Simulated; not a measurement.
The elements of this relaxed trial crystal are hidden behind letters.

```
lattice vectors (Å)
  -1.4097    1.4097    6.8206
   1.4097   -1.4097    6.8206
   1.4097    1.4097   -6.8206
fractional positions
X 0.0000 0.0000 0.0000
X 0.3271 0.3271 0.0000
X 0.6729 0.6729 0.0000
Z 0.1736 0.1736 0.0000
Z 0.8264 0.8264 0.0000
```

Computed with DFT PBE, scalar-relativistic, plane waves, PAW. Cutoff 420 eV, Γ-centred 18×18×18 mesh (5-atom cell), Gaussian smearing of 0.10 eV, no spin polarisation.

```
Space group                                 : I4/mmm (No. 139)
Conventional cell                           : a = 2.819 Å, c = 13.641 Å
Volume per atom                             : 10.84 Å³
Density                                     : 3.34 g/cm³
Energy over the elements                    : −0.62 eV/atom
Gap on the 18×18×18 mesh of the 5-atom cell : 0 eV (a metal)
```

Energies are uncorrected and count from the elements' standard states at the same level.

Question: X is a p-block element of period 3 and Z is a p-block element of period 2. Which elements are they?

Answer: X = Al, Z = N, so the formula is Al3N2. Density times volume gives a mean mass of 3.34 × 10.84/1.6605 = 21.8 u per atom, and this set has 21.8 u. Among the elements that the hints allow, noble gases aside, only these give it. Al on a site of symmetry 4/mmm is surrounded by 2 N at 2.37 Å, 4 Al at 2.82 Å and 8 Al at 3.09 Å; Al on a site of symmetry 4mm is surrounded by 5 N at 1.99–2.09 Å, 8 Al at 2.82–2.90 Å and 4 Al at 3.09 Å; N has 5 Al at 1.99–2.09 Å and 1 Al at 2.37 Å.

An odd number of electrons in the primitive cell allows no gap without spin; a larger cell or a magnetic state could open one. Symmetry constrained the relaxation, so the result can be a saddle point. Another cell of Al3N2 relaxed alike, in P2_1/m, lies 92 meV/atom lower, so this cell isn't the stable form at this level.

Wall times, where recorded: PBE single point (3 runs, 5 atoms), 3.2 to 26 s each; PBE cell relaxation (3 runs, 5 to 10 atoms), 48 s to 4.9 min each. They ran on one thread of Arm Neoverse V1. Launch command: `dft run input.yaml --threads 1 --pin off --max-ram 2560MiB --backend cpu --events-out ev --progress --plain --runs-dir out`. This isn't a like-for-like benchmark. The hosts were shared, so the times are rough. The program was a development build.
